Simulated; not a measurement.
# GdZn (CsCl type): the equilibrium volume

At what volume is GdZn (CsCl type) free of pressure?

Computed with an electronic-structure code (DFT r²SCAN, scalar-relativistic, plane waves, PAW (the target; the first runs use scalar-relativistic PBE), unless a step's input says otherwise).

2 further runs of the same task are left out: 1 for a known fault of the program, 1 that didn't finish.

## Step 1: The system as given

The structure is cubic, space group Pm-3m (No. 221). The conventional cell has a = 3.630 Å, b = 3.630 Å, c = 3.630 Å, α = 90.00°, β = 90.00°, γ = 90.00°. Gd (site symmetry m-3m) has 8 Zn at 3.14 Å as nearest neighbours. Zn (site symmetry m-3m) has 8 Gd at 3.14 Å as nearest neighbours.

Structure file:

```cif
data_structure
_symmetry_space_group_name_H-M 'P 1'
_symmetry_Int_Tables_number 1
_cell_length_a 3.6300
_cell_length_b 3.6300
_cell_length_c 3.6300
_cell_angle_alpha 90.000
_cell_angle_beta 90.000
_cell_angle_gamma 90.000
_cell_volume 47.83
loop_
_atom_site_label
_atom_site_type_symbol
_atom_site_fract_x
_atom_site_fract_y
_atom_site_fract_z
_atom_site_occupancy
Gd1 Gd 0.00000 0.00000 0.00000 1
Zn1 Zn 0.50000 0.50000 0.50000 1
```

Starting moments: Gd 7.00 μB.

## Step 2: The first run (PBE, 6×6×6 mesh)

Contents of input.yaml:

```yaml
crystal:
  lattice:
    - [3.6300214263, 0.0, 0.0]
    - [0.0, 3.6300214263, 0.0]
    - [0.0, 0.0, 3.6300214263]
  atoms:
    - { symbol: Gd, position: [0.0, 0.0, 0.0], spin: 7.0 }
    - { symbol: Zn, position: [0.5, 0.5, 0.5] }
basis:
  ecutwfc: 420
  ecutrho_ratio: 4
kpoints:
  mp_grid: { grid: [6, 6, 6] }
hamiltonian:
  xc: pbe
scf:
  occupations: { method: gaussian, width: 0.05 }
output:
  forces: true
  stress: true
  eigenvalues: true
  populations: true
magnetization:
  spin_polarized: true
```

Command:

```sh
dft run input.yaml --threads 2 --pin off --max-ram 2662MiB --backend cpu --events-out ev --progress --plain --runs-dir out
```

What it wrote (excerpt; [...] marks lines left out):

```text
Warning: RAYON_NUM_THREADS=2 ignored (pool sized by the plan → 2); use --threads N
Gd: projections on atomic orbitals take those of the free atom [Kr 4d10] 4f7 5s2 5p6 5d1 6s2, of charge +0.00 (hamiltonian.pseudopotentials.projection_atoms); the dataset's partial waves leave at most 2.5e-4 of an orbital's norm unspanned inside its sphere
[...]
Pseudopotentials: kind: paw
Pseudopotential: Gd, paw, valence charge 18, recommended cutoff 420 eV (normal), Gd.paw
Pseudopotential: Zn, paw, valence charge 12, recommended cutoff 420 eV (normal), Zn.paw
Functional definition: PBE
[...]
Crystal: 2 atoms, lattice volume = 47.833 Å³
Basis set: ecut = 420 eV, 925 PW (Γ), exchange–correlation on 50×50×50 points (8 copies of the dense FFT grid, shifted against one another)
Bands: 23, of which v1, the nominal top of the filled ones, is band 15 counted from 1 (14 counted from 0)
Symmetry: 48 space group operations
Space group: Pm-3m (ITA 221), of the structure as read, at distance tolerance 3.6e-5 Å
Magnetic group: BNS 221.92 (UNI 1594), of the structure as read, at distance tolerance 3.6e-5 Å
k-points: 20 of 216
[...]
Starting moments: Σ|m| = 7 μB on 1 of 2 sites
[...]
SCF iter   1: F=—  HF=-12651.980312 eV  |F-HF|=—  |Δ(HF+E_count)|=         —  Δρ=3.13e-2 (↑2.19e-2 ↓3.13e-2)  dr2=8.39e-1  dr2_m=9.42e-2  M=7.137 μB ∫|m|=7.149 μB  β_m=0.30  ethr=2.78e-3  ⟨swp⟩=1.0  Hψ=5054  notcnv=0
[...]
spin=Collinear: Kerker preconditioning applied to the charge; magnetization (m = ρ↑ − ρ↓) channel mixes plain (no charge-response kernel on spin).
[...]
SCF iter  11: F=-12651.978924 eV  HF=-12651.978924 eV  |F-HF|=6.40e-10  |Δ(HF+E_count)|=   3.56e-8  Δρ=2.09e-6 (↑1.78e-6 ↓2.09e-6)  dr2=1.94e-9  dr2_m=9.45e-10  M=7.496 μB ∫|m|=7.508 μB  ethr=2.81e-11  ⟨swp⟩=5.1  Hψ=3721  notcnv=0
[...]
SCF converged after 11 iterations
Magnetization: 7.4963 μB (18.7482 up, 11.2518 down)
Absolute magnetization: 7.5087 μB (∫|ρ↑−ρ↓|, with the PAW one-centre terms)
Spin contamination: 0.0171 ħ² per cell (⟨S²⟩ above its minimum at these occupations)
Per-site moments (μB) at R_I (Å): [(7.156815852831745, 1.2967724432262688), (0.026050089632804967, 1.2967724432262688)]
Free energy (F): -12651.978924 eV
[...]
E sigma→0 (E₀):  -12651.976945 eV
Entropy (-TS):   -0.003958 eV (-1.979 meV/atom)
Fermi energy:    11.780514 eV
[...]
--- Forces (eV/Å), atoms counted from 1 ---
  atom   1  Gd    -0.00000000     0.00000000     0.00000000
  atom   2  Zn     0.00000000    -0.00000000     0.00000000
[...]
--- Stress (GPa, compression-positive) ---
       -1.057997      -0.000000      -0.000000
        0.000000      -1.057997       0.000000
        0.000000       0.000000      -1.057997
  P = ⅓ Tr σ = -1.0580 GPa (-10.580 kbar)
--- Band table (eV; the first three rows and the last of 40) ---
  k-point 0 ↑: bands = ["-33.3722", "-10.6434", "-10.6434", "-10.6434", "4.7474", "4.7474", "4.7874", "4.9358", "4.9358", "4.9358", "7.1629", "7.1629", "7.1629", "7.1685", "7.1685", "7.1685", "7.1989", "11.3001", "11.3001", "15.9714", "15.9714", "15.9714", "16.5399"]
[...]
--- Löwdin populations: 2 sites ---
  site symbol       q [e]    m [muB]
     0     Gd     18.6013     7.4927
     1     Zn     11.0402    -0.0222
  spilling = 0.011952 (of n_electrons = 30.000000)
```

Wall time 3.5 s (2 threads of Arm Neoverse V2, shared host); peak memory 0.38 GiB.

Read off: volume 23.916 Å³/atom, pressure -1.06 GPa, a metal on this mesh, moments in the atoms' spheres Gd 7.16 μB.

## Step 3: Stepping to 23.748 Å³/atom (PBE, 6×6×6 mesh)

input.yaml: that of step 2 with these lines changed.

```diff
@@ -2,7 +2,7 @@
   lattice:
-    - [3.6300214263, 0.0, 0.0]
-    - [0.0, 3.6300214263, 0.0]
-    - [0.0, 0.0, 3.6300214263]
+    - [3.62146672, 0.0, 0.0]
+    - [0.0, 3.62146672, 0.0]
+    - [0.0, 0.0, 3.62146672]
   atoms:
-    - { symbol: Gd, position: [0.0, 0.0, 0.0], spin: 7.0 }
+    - { symbol: Gd, position: [0.0, 0.0, 0.0], spin: 7.87 }
     - { symbol: Zn, position: [0.5, 0.5, 0.5] }
```

Command:

```sh
dft run input.yaml --threads 2 --pin off --max-ram 2662MiB --backend cpu --events-out ev --progress --plain --runs-dir out
```

What it wrote (excerpt; [...] marks lines left out):

```text
Warning: where an SCF of this run starts from atoms to list the orders of its open shells, Gd (site 0, from 0) starts with 6.64 μB on its 4f shell and 0.64 μB on its 5d shell, in the place of the 7.87 μB that the deck gives it: its open shells can hold no more by Hund's first rule. To [...]
Warning: RAYON_NUM_THREADS=2 ignored (pool sized by the plan → 2); use --threads N
Gd: projections on atomic orbitals take those of the free atom [Kr 4d10] 4f7 5s2 5p6 5d1 6s2, of charge +0.00 (hamiltonian.pseudopotentials.projection_atoms); the dataset's partial waves leave at most 2.5e-4 of an orbital's norm unspanned inside its sphere
[...]
[... 4 set-up lines as earlier in the session ...]
[...]
Crystal: 2 atoms, lattice volume = 47.496 Å³
[...]
SCF converged after 10 iterations
Magnetization: 7.4998 μB (18.7499 up, 11.2501 down)
Absolute magnetization: 7.5124 μB (∫|ρ↑−ρ↓|, with the PAW one-centre terms)
Spin contamination: 0.0168 ħ² per cell (⟨S²⟩ above its minimum at these occupations)
Per-site moments (μB) at R_I (Å): [(7.158842135311872, 1.2937163986229614), (0.026017424883806213, 1.2937163986229614)]
Free energy (F): -12651.980815 eV
[...]
E sigma→0 (E₀):  -12651.978889 eV
Entropy (-TS):   -0.003852 eV (-1.926 meV/atom)
Fermi energy:    11.879312 eV
[...]
--- Forces (eV/Å), atoms counted from 1 ---
  atom   1  Gd    -0.00000000     0.00000000    -0.00000000
  atom   2  Zn     0.00000000     0.00000000    -0.00000000
[...]
--- Stress (GPa, compression-positive) ---
       -0.709280       0.000000      -0.000000
       -0.000000      -0.709280       0.000000
        0.000000       0.000000      -0.709280
  P = ⅓ Tr σ = -0.7093 GPa (-7.093 kbar)
--- Band table (eV; the first three rows and the last of 40) ---
[... band rows left out ...]
[...]
--- Löwdin populations: 2 sites ---
  site symbol       q [e]    m [muB]
     0     Gd     18.6109     7.4980
     1     Zn     11.0358    -0.0219
  spilling = 0.011775 (of n_electrons = 30.000000)
```

Wall time 3.5 s (2 threads of Arm Neoverse V2, shared host); peak memory 0.38 GiB.

Result: volume 23.748 Å³/atom, pressure -0.71 GPa, metallic, moments in the atoms' spheres Gd 7.16 μB.

## Step 4: Stepping to 23.424 Å³/atom (PBE, 6×6×6 mesh)

input.yaml: that of step 3 with these lines changed.

```diff
@@ -2,5 +2,5 @@
   lattice:
-    - [3.62146672, 0.0, 0.0]
-    - [0.0, 3.62146672, 0.0]
-    - [0.0, 0.0, 3.62146672]
+    - [3.6049222778, 0.0, 0.0]
+    - [0.0, 3.6049222778, 0.0]
+    - [0.0, 0.0, 3.6049222778]
   atoms:
```

Command:

```sh
dft run input.yaml --threads 2 --pin off --max-ram 2662MiB --backend cpu --events-out ev --progress --plain --runs-dir out
```

What it wrote (excerpt; [...] marks lines left out):

```text
Warning: where an SCF of this run starts from atoms to list the orders of its open shells, Gd (site 0, from 0) starts with 6.64 μB on its 4f shell and 0.64 μB on its 5d shell, in the place of the 7.87 μB that the deck gives it: its open shells can hold no more by Hund's first rule. To [...]
Warning: RAYON_NUM_THREADS=2 ignored (pool sized by the plan → 2); use --threads N
Gd: projections on atomic orbitals take those of the free atom [Kr 4d10] 4f7 5s2 5p6 5d1 6s2, of charge +0.00 (hamiltonian.pseudopotentials.projection_atoms); the dataset's partial waves leave at most 2.5e-4 of an orbital's norm unspanned inside its sphere
[...]
[... 4 set-up lines as earlier in the session ...]
[...]
Crystal: 2 atoms, lattice volume = 46.848 Å³
[...]
SCF converged after 10 iterations
Magnetization: 7.5059 μB (18.7529 up, 11.2471 down)
Absolute magnetization: 7.5187 μB (∫|ρ↑−ρ↓|, with the PAW one-centre terms)
Spin contamination: 0.0159 ħ² per cell (⟨S²⟩ above its minimum at these occupations)
Per-site moments (μB) at R_I (Å): [(7.1621402749164025, 1.2878061368878462), (0.026023760709276176, 1.2878061368878462)]
Free energy (F): -12651.982277 eV
[...]
E sigma→0 (E₀):  -12651.980457 eV
Entropy (-TS):   -0.003639 eV (-1.820 meV/atom)
Fermi energy:    12.073282 eV
[...]
--- Forces (eV/Å), atoms counted from 1 ---
  atom   1  Gd     0.00000000     0.00000000    -0.00000000
  atom   2  Zn     0.00000000    -0.00000000    -0.00000000
[...]
--- Stress (GPa, compression-positive) ---
        0.001561      -0.000000       0.000000
       -0.000000       0.001561       0.000000
        0.000000       0.000000       0.001561
  P = ⅓ Tr σ = 0.0016 GPa (0.016 kbar)
--- Band table (eV; the first three rows and the last of 40) ---
[... band rows left out ...]
[...]
--- Löwdin populations: 2 sites ---
  site symbol       q [e]    m [muB]
     0     Gd     18.6288     7.5067
     1     Zn     11.0273    -0.0213
  spilling = 0.011462 (of n_electrons = 30.000000)
```

Run time: 3 s. Hardware: 2 threads of Arm Neoverse V2, shared host; peak memory 0.37 GiB.

This gives: volume 23.424 Å³/atom, pressure 0.00 GPa, no gap, moments in the atoms' spheres Gd 7.16 μB.

## Step 5: First run at r²SCAN

input.yaml: that of step 4 with these lines changed.

```diff
@@ -6,11 +6,11 @@
   atoms:
-    - { symbol: Gd, position: [0.0, 0.0, 0.0], spin: 7.87 }
+    - { symbol: Gd, position: [0.0, 0.0, 0.0], spin: 7.0 }
     - { symbol: Zn, position: [0.5, 0.5, 0.5] }
 basis:
-  ecutwfc: 420
+  ecutwfc: 500
   ecutrho_ratio: 4
 kpoints:
-  mp_grid: { grid: [6, 6, 6] }
+  mp_grid: { grid: [10, 10, 10] }
 hamiltonian:
-  xc: pbe
+  xc: r2scan
 scf:
```

Command:

```sh
dft run input.yaml --threads 2 --pin off --max-ram 2662MiB --backend cpu --events-out ev --progress --plain --runs-dir out
```

What it wrote (excerpt; [...] marks lines left out):

```text
Warning: RAYON_NUM_THREADS=2 ignored (pool sized by the plan → 2); use --threads N
Gd: projections on atomic orbitals take those of the free atom [Kr 4d10] 4f7 5s2 5p6 5d1 6s2, of charge +0.00 (hamiltonian.pseudopotentials.projection_atoms); the dataset's partial waves leave at most 2.5e-4 of an orbital's norm unspanned inside its sphere
[...]
[... 1 set-up line as earlier in the session ...]
Pseudopotential: Gd, paw, valence charge 18, recommended cutoff 500 eV (meta_gga), Gd.paw
Pseudopotential: Zn, paw, valence charge 12, recommended cutoff 500 eV (meta_gga), Zn.paw
Functional definition: r2SCAN
[...]
Crystal: 2 atoms, lattice volume = 46.848 Å³
Basis set: ecut = 500 eV, 1213 PW (Γ), exchange–correlation on 108×108×108 points (64 copies of the dense FFT grid, shifted against one another)
Bands: 23, of which v1, the nominal top of the filled ones, is band 15 counted from 1 (14 counted from 0)
[... 1 set-up line as earlier in the session ...]
[...]
Absolute magnetization: 7.7553 μB (∫|ρ↑−ρ↓|, with the PAW one-centre terms)
Spin contamination: 0.0278 ħ² per cell (⟨S²⟩ above its minimum at these occupations)
Per-site moments (μB) at R_I (Å): [(7.300356156718492, 1.2878061368878462), (0.03967276199086787, 1.2878061368878462)]
Free energy (F): -12672.605744 eV
[...]
E sigma→0 (E₀):  -12672.605177 eV
Entropy (-TS):   -0.001134 eV (-0.567 meV/atom)
Fermi energy:    12.018959 eV
[...]
--- Forces (eV/Å), atoms counted from 1 ---
  atom   1  Gd    -0.00000000    -0.00000000    -0.00000000
  atom   2  Zn     0.00000000    -0.00000000    -0.00000000
[...]
--- Stress (GPa, compression-positive) ---
       -1.060977      -0.000000       0.000000
        0.000000      -1.060977       0.000000
        0.000000       0.000000      -1.060977
  P = ⅓ Tr σ = -1.0610 GPa (-10.610 kbar)
--- Band table (eV; the first three rows and the last of 112) ---
[... band rows left out ...]
[...]
--- Löwdin populations: 2 sites ---
  site symbol       q [e]    m [muB]
     0     Gd     18.5722     7.6877
     1     Zn     11.0280    -0.0335
  spilling = 0.013325 (of n_electrons = 30.000000)
```

Run time: 19 s. Hardware: 2 threads of Arm Neoverse V2, shared host; peak memory 0.53 GiB.

This gives: volume 23.424 Å³/atom, pressure -1.06 GPa, no gap, moments in the atoms' spheres Gd 7.30 μB.

## Step 6: Next volume: 23.258 Å³/atom

input.yaml: that of step 5 with these lines changed.

```diff
@@ -2,7 +2,7 @@
   lattice:
-    - [3.6049222778, 0.0, 0.0]
-    - [0.0, 3.6049222778, 0.0]
-    - [0.0, 0.0, 3.6049222778]
+    - [3.5964027411, 0.0, 0.0]
+    - [0.0, 3.5964027411, 0.0]
+    - [0.0, 0.0, 3.5964027411]
   atoms:
-    - { symbol: Gd, position: [0.0, 0.0, 0.0], spin: 7.0 }
+    - { symbol: Gd, position: [0.0, 0.0, 0.0], spin: 8.03 }
     - { symbol: Zn, position: [0.5, 0.5, 0.5] }
```

Command:

```sh
dft run input.yaml --threads 2 --pin off --max-ram 2662MiB --backend cpu --events-out ev --progress --plain --runs-dir out
```

What it wrote (excerpt; [...] marks lines left out):

```text
Warning: where an SCF of this run starts from atoms to list the orders of its open shells, Gd (site 0, from 0) starts with 6.64 μB on its 4f shell and 0.64 μB on its 5d shell, in the place of the 8.03 μB that the deck gives it: its open shells can hold no more by Hund's first rule. To [...]
Warning: RAYON_NUM_THREADS=2 ignored (pool sized by the plan → 2); use --threads N
Gd: projections on atomic orbitals take those of the free atom [Kr 4d10] 4f7 5s2 5p6 5d1 6s2, of charge +0.00 (hamiltonian.pseudopotentials.projection_atoms); the dataset's partial waves leave at most 2.5e-4 of an orbital's norm unspanned inside its sphere
[...]
[... 4 set-up lines as earlier in the session ...]
[...]
Crystal: 2 atoms, lattice volume = 46.516 Å³
[...]
SCF converged after 17 iterations
Magnetization: 7.7419 μB (18.8709 up, 11.1291 down)
Absolute magnetization: 7.7557 μB (∫|ρ↑−ρ↓|, with the PAW one-centre terms)
Spin contamination: 0.0276 ħ² per cell (⟨S²⟩ above its minimum at these occupations)
Per-site moments (μB) at R_I (Å): [(7.299354001005218, 1.2847626561134433), (0.040411247214056804, 1.2847626561134433)]
Free energy (F): -12672.607529 eV
[...]
E sigma→0 (E₀):  -12672.606954 eV
Entropy (-TS):   -0.001149 eV (-0.575 meV/atom)
Fermi energy:    12.120856 eV
[...]
--- Forces (eV/Å), atoms counted from 1 ---
  atom   1  Gd    -0.00000000     0.00000000     0.00000000
  atom   2  Zn     0.00000000    -0.00000000     0.00000000
[...]
--- Stress (GPa, compression-positive) ---
       -0.646514      -0.000000       0.000000
       -0.000000      -0.646514       0.000000
        0.000000       0.000000      -0.646514
  P = ⅓ Tr σ = -0.6465 GPa (-6.465 kbar)
--- Band table (eV; the first three rows and the last of 112) ---
[... band rows left out ...]
[...]
--- Löwdin populations: 2 sites ---
  site symbol       q [e]    m [muB]
     0     Gd     18.5795     7.6882
     1     Zn     11.0237    -0.0330
  spilling = 0.013226 (of n_electrons = 30.000000)
```

Wall time 20 s (2 threads of Arm Neoverse V2, shared host); peak memory 0.54 GiB.

In short: volume 23.258 Å³/atom, pressure -0.65 GPa, metallic, moments in the atoms' spheres Gd 7.30 μB.

## Step 7: Stepping to 23.012 Å³/atom

input.yaml: that of step 6 with these lines changed.

```diff
@@ -2,5 +2,5 @@
   lattice:
-    - [3.5964027411, 0.0, 0.0]
-    - [0.0, 3.5964027411, 0.0]
-    - [0.0, 0.0, 3.5964027411]
+    - [3.5836715139, 0.0, 0.0]
+    - [0.0, 3.5836715139, 0.0]
+    - [0.0, 0.0, 3.5836715139]
   atoms:
```

Command:

```sh
dft run input.yaml --threads 2 --pin off --max-ram 2662MiB --backend cpu --events-out ev --progress --plain --runs-dir out
```

What it wrote (excerpt; [...] marks lines left out):

```text
Warning: where an SCF of this run starts from atoms to list the orders of its open shells, Gd (site 0, from 0) starts with 6.64 μB on its 4f shell and 0.64 μB on its 5d shell, in the place of the 8.03 μB that the deck gives it: its open shells can hold no more by Hund's first rule. To [...]
Warning: RAYON_NUM_THREADS=2 ignored (pool sized by the plan → 2); use --threads N
Gd: projections on atomic orbitals take those of the free atom [Kr 4d10] 4f7 5s2 5p6 5d1 6s2, of charge +0.00 (hamiltonian.pseudopotentials.projection_atoms); the dataset's partial waves leave at most 2.5e-4 of an orbital's norm unspanned inside its sphere
[...]
[... 4 set-up lines as earlier in the session ...]
[...]
Crystal: 2 atoms, lattice volume = 46.024 Å³
[...]
SCF converged after 17 iterations
Magnetization: 7.7429 μB (18.8715 up, 11.1285 down)
Absolute magnetization: 7.7562 μB (∫|ρ↑−ρ↓|, with the PAW one-centre terms)
Spin contamination: 0.0274 ħ² per cell (⟨S²⟩ above its minimum at these occupations)
Per-site moments (μB) at R_I (Å): [(7.297842897584558, 1.2802146100656158), (0.041397945812535634, 1.2802146100656158)]
Free energy (F): -12672.608539 eV
[...]
E sigma→0 (E₀):  -12672.607949 eV
Entropy (-TS):   -0.001180 eV (-0.590 meV/atom)
Fermi energy:    12.275308 eV
[...]
--- Forces (eV/Å), atoms counted from 1 ---
  atom   1  Gd    -0.00000000     0.00000000     0.00000000
  atom   2  Zn     0.00000000    -0.00000000    -0.00000000
[...]
--- Stress (GPa, compression-positive) ---
       -0.003434      -0.000000       0.000000
       -0.000000      -0.003434       0.000000
        0.000000       0.000000      -0.003434
  P = ⅓ Tr σ = -0.0034 GPa (-0.034 kbar)
--- Band table (eV; the first three rows and the last of 112) ---
[... band rows left out ...]
[...]
--- Löwdin populations: 2 sites ---
  site symbol       q [e]    m [muB]
     0     Gd     18.5906     7.6891
     1     Zn     11.0172    -0.0323
  spilling = 0.013073 (of n_electrons = 30.000000)
```

Run time: 20 s. Hardware: 2 threads of Arm Neoverse V2, shared host; peak memory 0.54 GiB.

In short: volume 23.012 Å³/atom, pressure 0.00 GPa, metallic, moments in the atoms' spheres Gd 7.30 μB.

## Step 8: The volume search in one table

```csv
step,level,mesh,relaxed,volume (Å³/atom),pressure (GPa)
2,PBE,6×6×6,nothing,23.916,-1.06
3,PBE,6×6×6,nothing,23.748,-0.71
4,PBE,6×6×6,nothing,23.424,0.00
5,r²SCAN,10×10×10,nothing,23.424,-1.06
6,r²SCAN,10×10×10,nothing,23.258,-0.65
7,r²SCAN,10×10×10,nothing,23.012,0.00
```

The cell before and after:

| cell as typed | before | after | change |
| --- | --- | --- | --- |
| a (Å) | 3.630 | 3.584 | -1.3 % |
| b (Å) | 3.630 | 3.584 | -1.3 % |
| c (Å) | 3.630 | 3.584 | -1.3 % |
| volume (Å³/atom) | 23.916 | 23.012 | -3.8 % |
| shortest distance (Å) | 3.144 | 3.104 | -1.3 % |
| space group | Pm-3m | Pm-3m | same |

## Step 9: Outcome

| quantity | value |
| --- | --- |
| volume | 23.012 Å³/atom |
| pressure | 0.00 GPa |
| conventional cell | a = 3.584 Å, b = 3.584 Å, c = 3.584 Å, α = 90.00°, β = 90.00°, γ = 90.00° |
| gap on the mesh | none (metal) |
| spin moments in spheres | Gd 7.30 μB |

In words: Over the 6 runs shown the cell moved from 23.92 to 23.01 Å³/atom, a change of -3.8 %, where the pressure is zero within 0.01 GPa. r²SCAN puts the volume about 2 % below the PBE estimate, which also had a coarser mesh. No U acts on the 4f shell, so its levels can lie too near the Fermi level. Spin–orbit coupling is left out, though the cell holds Gd; it splits the 4f levels.
